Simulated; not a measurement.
Input

```yaml
crystal:
  lattice:
    - [-1.442367311, 1.442367311, 1.442367311]
    - [1.442367311, -1.442367311, 1.442367311]
    - [1.442367311, 1.442367311, -1.442367311]
  atoms:
    - { symbol: Co, position: [0.0, 0.0, 0.0], spin: 1.826 }
hamiltonian:
  xc: pbe
  pseudopotentials:
    kind: paw
    paw:
      Co: "pseudopotentials/Co.paw"
basis:
  ecutwfc: 420
  fft_grid_basis: typed
kpoints:
  mp_grid: { grid: [18, 18, 18], shift: [0, 0, 0] }
magnetization:
  spin_polarized: true
scf:
  occupations: { method: fermi_dirac, width: 0.05 }
  lower_state_search: "off"
output:
  stress: true
```

and its output:

```
Engine: dft, x86_64-unknown-linux-gnu
Pseudopotentials: kind: paw
Pseudopotential: Co, paw, valence charge 17, recommended cutoff 420 eV (normal) 
Functional definition: PBE
  parameter kappa = 0.804
  parameter beta = 0.06672455060314922
  exchange = pbe_x(kappa = kappa, mu = beta*pi^2/3)
  correlation = pbe_c(beta = beta)
Crystal: 1 atoms, lattice volume = 12.003 Å³
Basis set: ecut = 420 eV, 225 PW (Γ)
Bands: 14, of which v1, the nominal top of the filled ones, is band 9 counted from 1 (8 counted from 0)
Symmetry: 48 space group operations
Space group: Im-3m (ITA 229), of the structure as read, at distance tolerance 2.3e-5 Å
Magnetic group: BNS 229.140 (UNI 1642), of the structure as read, at distance tolerance 2.3e-5 Å
k-points: 195 of 5832
Non-local potential: Co, projectors of the file, l = 0: 3, l = 1: 2, l = 2: 3, l = 3: 1
PAW form: soft (Blöchl's): semilocal exchange-correlation on the pseudo side does not see the compensation charge
PAW one-centre angular grid: Co, 590 points (default); XC on 64 Gauss nodes
Initial density: superposition of atomic densities (chi_scale 0.1, normalization cell)
Starting moments: Σ|m| = 1.826 μB on 1 of 1 site
Initial wavefunctions: pseudopotential atomic-orbital guess
Functional: x = pbe(κ = 0.804, μ = 0.2195149727645171), c = pbe(β = 0.06672455060314922)
iter 1 solved again at ethr=2.49e-4 eV; its pass at ethr=3.10e-3 eV (dr2=4.24e-2 eV) is discarded
SCF iter   1: F=—  HF=-5125.899156 eV  |F-HF|=—  |Δ(HF+E_count)|=         —  Δρ=5.46e-2 (↑2.61e-2 ↓5.46e-2)  dr2=4.24e-2  dr2_m=1.74e-1  M=1.766 μB ∫|m|=1.797 μB  β_m=1.00  ethr=2.49e-4  ⟨swp⟩=1.0  Hψ=35705  notcnv=0
SCF iter   2: F=—  HF=-5125.918989 eV  |F-HF|=—  |Δ(HF+E_count)|=   1.98e-2  Δρ=1.43e-2 (↑1.04e-2 ↓1.43e-2)  dr2=5.27e-3  dr2_m=9.77e-3  M=1.752 μB ∫|m|=1.859 μB  β_m=1.00  ethr=2.49e-4  ⟨swp⟩=3.1  Hψ=11223  notcnv=0
SCF iter   3: F=—  HF=-5125.955298 eV  |F-HF|=—  |Δ(HF+E_count)|=   3.63e-2  Δρ=1.04e-2 (↑6.06e-3 ↓1.04e-2)  dr2=4.71e-3  dr2_m=2.76e-3  M=1.766 μB ∫|m|=1.897 μB  β_m=1.00  ethr=3.10e-5  ⟨swp⟩=2.0  Hψ=10217  notcnv=0  defer=20
SCF iter   4: F=—  HF=-5125.982909 eV  |F-HF|=—  |Δ(HF+E_count)|=   2.76e-2  Δρ=4.91e-3 (↑4.91e-3 ↓9.82e-4)  dr2=1.45e-3  dr2_m=7.37e-4  M=1.777 μB ∫|m|=1.917 μB  β_m=1.00  ethr=2.77e-5  ⟨swp⟩=2.0  Hψ=10233  notcnv=0  defer=22
SCF iter   5: F=—  HF=-5126.002666 eV  |F-HF|=—  |Δ(HF+E_count)|=   1.98e-2  Δρ=3.07e-3 (↑3.07e-3 ↓2.45e-3)  dr2=7.34e-5  dr2_m=7.72e-4  M=1.791 μB ∫|m|=1.935 μB  β_m=1.00  ethr=8.50e-6  ⟨swp⟩=2.1  Hψ=6817  notcnv=0  defer=22
SCF iter   6: F=—  HF=-5126.013716 eV  |F-HF|=—  |Δ(HF+E_count)|=   1.11e-2  Δρ=1.99e-3 (↑1.99e-3 ↓1.94e-3)  dr2=4.92e-5  dr2_m=3.51e-4  M=1.800 μB ∫|m|=1.947 μB  β_m=1.00  ethr=4.32e-7  ⟨swp⟩=2.0  Hψ=8619  notcnv=0  defer=22
SCF iter   7: F=—  HF=-5126.020612 eV  |F-HF|=—  |Δ(HF+E_count)|=   6.90e-3  Δρ=1.85e-3 (↑1.55e-3 ↓1.85e-3)  dr2=9.78e-5  dr2_m=1.89e-4  M=1.807 μB ∫|m|=1.956 μB  β_m=1.00  ethr=2.89e-7  ⟨swp⟩=2.0  Hψ=8734  notcnv=0  defer=22
SCF iter   8: F=—  HF=-5126.024743 eV  |F-HF|=—  |Δ(HF+E_count)|=   4.13e-3  Δρ=1.56e-3 (↑9.73e-4 ↓1.56e-3)  dr2=8.52e-5  dr2_m=1.04e-4  M=1.812 μB ∫|m|=1.963 μB  β_m=0.30  ethr=2.89e-7  ⟨swp⟩=2.1  Hψ=8679  notcnv=0  defer=22
Mixer restart at iter 8: flushing history
spin-set hold released at iteration 8 (site moments contracting): the magnetisation degrees of freedom join the quasi-Newton model from the next iteration; the mixer history was flushed
SCF iter   9: F=—  HF=-5126.027509 eV  |F-HF|=—  |Δ(HF+E_count)|=   2.77e-3  Δρ=1.53e-3 (↑1.53e-3 ↓1.44e-3)  dr2=3.93e-5  dr2_m=1.85e-4  M=1.815 μB ∫|m|=1.967 μB  β_m=0.65  ethr=2.89e-7  ⟨swp⟩=2.3  Hψ=8284  notcnv=0  defer=22
SCF iter  10: F=—  HF=-5126.031138 eV  |F-HF|=—  |Δ(HF+E_count)|=   3.63e-3  Δρ=4.29e-3 (↑1.53e-3 ↓4.29e-3)  dr2=2.15e-3  dr2_m=2.36e-4  M=1.828 μB ∫|m|=1.985 μB  β_m=0.52  ethr=2.31e-7  ⟨swp⟩=2.1  Hψ=9964  notcnv=0  defer=23
SCF iter  11: F=—  HF=-5126.030675 eV  |F-HF|=—  |Δ(HF+E_count)|=   4.64e-4  Δρ=1.36e-3 (↑1.36e-3 ↓6.69e-4)  dr2=3.78e-5  dr2_m=1.09e-4  M=1.826 μB ∫|m|=1.984 μB  β_m=0.68  ethr=2.31e-7  ⟨swp⟩=2.1  Hψ=10306  notcnv=0  defer=23
SCF iter  12: F=—  HF=-5126.030718 eV  |F-HF|=—  |Δ(HF+E_count)|=   4.34e-5  Δρ=2.22e-4 (↑2.22e-4 ↓1.31e-4)  dr2=5.80e-7  dr2_m=3.39e-6  M=1.827 μB ∫|m|=1.986 μB  β_m=0.84  ethr=2.22e-7  ⟨swp⟩=2.0  Hψ=8887  notcnv=0  defer=23
iter 13 met the thresholds in force, and the SCF goes on: an eigenvalue changes by 0.89 meV, over its tolerance of 0.50 meV (output.eigenvalues, Limitations)
SCF iter  13: F=-5126.030719 eV  HF=-5126.030719 eV  |F-HF|=8.39e-9  |Δ(HF+E_count)|=   9.15e-7  Δρ=2.05e-5 (↑2.05e-5 ↓8.45e-6)  dr2=2.45e-8  dr2_m=1.56e-8  M=1.827 μB ∫|m|=1.986 μB  β_m=0.92  ethr=5.88e-10  ⟨swp⟩=2.9  Hψ=19453  notcnv=0
SCF iter  14: F=-5126.030719 eV  HF=-5126.030719 eV  |F-HF|=9.09e-10  |Δ(HF+E_count)|=   1.29e-8  Δρ=3.63e-6 (↑1.09e-6 ↓3.63e-6)  dr2=1.06e-9  dr2_m=2.68e-10  M=1.827 μB ∫|m|=1.986 μB  ethr=1.44e-10  ⟨swp⟩=1.9  Hψ=16156  notcnv=0
SCF 1 converged in 14 iterations: F = -5126.030719 eV  dr2 = 1.06e-9
SCF converged after 14 iterations
an eigenvalue changed by more than its tolerance at an iteration that met the thresholds in force, so the SCF went on 1 time: the last check found none over its tolerance
Magnetization: 1.8268 μB (9.4134 up, 7.5866 down)
Absolute magnetization: 1.9862 μB (∫|ρ↑−ρ↓|, with the PAW one-centre terms)
Spin contamination: 0.0343 ħ² per cell (⟨S²⟩ above its minimum at these occupations)
Per-site moments (μB) at R_I (Å): [(1.9011191778813135, 1.0305295546542563)]
Free energy (F): -5126.030719 eV
Harris-Foulkes:  -5126.030719 eV  (|F-HF|=9.09e-10)
Internal energy: -5126.018436 eV  (E = F + TS)
E sigma→0 (E₀):  -5126.024578 eV
Entropy (-TS):   -0.012283 eV (-12.283 meV/atom)
Fermi energy:    16.898875 eV
--- Per-component energies (eV) ---
  E_band       = -279.205763
  E_kinetic    = 450.285279
  E_local      = -2973.777957  (includes V_loc(G=0)·N_el)
  E_nonlocal   = 454.775152
  E_hartree    = 1240.561070
  E_xc         = -157.880870
  E_vxc        = -203.646706  (∫ρ·V_xc dr)
  E_paw        = -1515.015121  (= ΣΔE_a)
  E_vpaw       = -487.966052  (= ΣTr[D̂ρ^β])
  E_aug_tail   = 0.000089  (compensation charges beyond the density's cutoff)
  E_ewald      = -2624.966079
  E_smearing   = -0.012283  (= −TS)
  E_closure    = -0.000000  (closes the sum)
  Σ components = -5126.030719   (vs F -5126.030719, Δ=0.00e0)
--- Stress (GPa, compression-positive) ---
      -12.936473      -0.000000       0.000000
        0.000000     -12.936473       0.000000
        0.000000       0.000000     -12.936473
  P = ⅓ Tr σ = -12.9365 GPa (-129.365 kbar)
```

Command:

```sh
dft run input.yaml --threads 1 --pin off --max-ram 3584MiB --backend cpu --events-out ev --progress --plain --runs-dir out
```

On 1 thread of Intel(R) Xeon(R) Platinum 8259CL CPU @ 2.50GHz (Skylake/Cascade Lake) (shared host) this took about 11 s of wall time and 11 s of CPU time.
